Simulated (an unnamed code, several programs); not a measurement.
Wurtzite CsI (no longer in that coordination), relaxed with PBE in the unnamed code (plane waves, PAW): space group P6_3mc (No. 186), hexagonal; conventional cell a = 6.639 Å, c = 7.826 Å, 74.69 Å³ an atom. Around Cs lie 5 I at 3.83–3.92 Å; around I lie 5 Cs at 3.83–3.92 Å. The cell was then scaled with its shape and fractional coordinates held, which makes it stiffer than a relaxed compression. Computed, not measured; no magnetism was allowed, and whether the structure is a known phase isn't checked.

| V (Å³/atom) | E (meV/atom) |
| --- | --- |
| 70.212 | 6.23 |
| 74.694 | 0.00 |
| 76.935 | 1.22 |
| 79.176 | 4.70 |

Question: Pass a cubic E = c₀ + c₁u + c₂u² + c₃u³, with u = V − 75.254 Å³, through these points.

Answer: c₀ = 0.07, c₁ = +0.268, c₂ = 0.260, c₃ = -0.0070 (meV and Å³).

Question: Where is the minimum, and what bulk modulus follows?

Answer: dE/du = 0 at u = -0.505, so V₀ = 74.75 Å³. B = V₀ d²E/dV² = 74.75 × (2c₂ + 6c₃u) = 74.75 × 0.542 = 40 meV/Å³, and 1 meV/Å³ is 0.16022 GPa: 6 GPa. A third-order Birch-Murnaghan fit to all five points gives 74.74 Å³ and 6 GPa.

Question: Predict the energy and the pressure at the withheld volume, 72.453 Å³.

Answer: With u = -2.801: E ≈ 1.51 meV and P = −dE/dV ≈ +0.22 GPa. The run gives 1.49 meV and, from its stress, +0.22 GPa.

Time and hardware: 5 of the runs behind this (PBE single point; inputs of 4 atoms) took 6.5 to 7.4 s of wall time each (median 6.7 s), on 2 threads of Arm Neoverse V2. Launch command: `dft run input.yaml --threads 2 --pin off --max-ram 2764MiB --backend cpu --events-out ev --progress --plain --runs-dir out`. The hosts were shared with other jobs. The unnamed code was a development build.
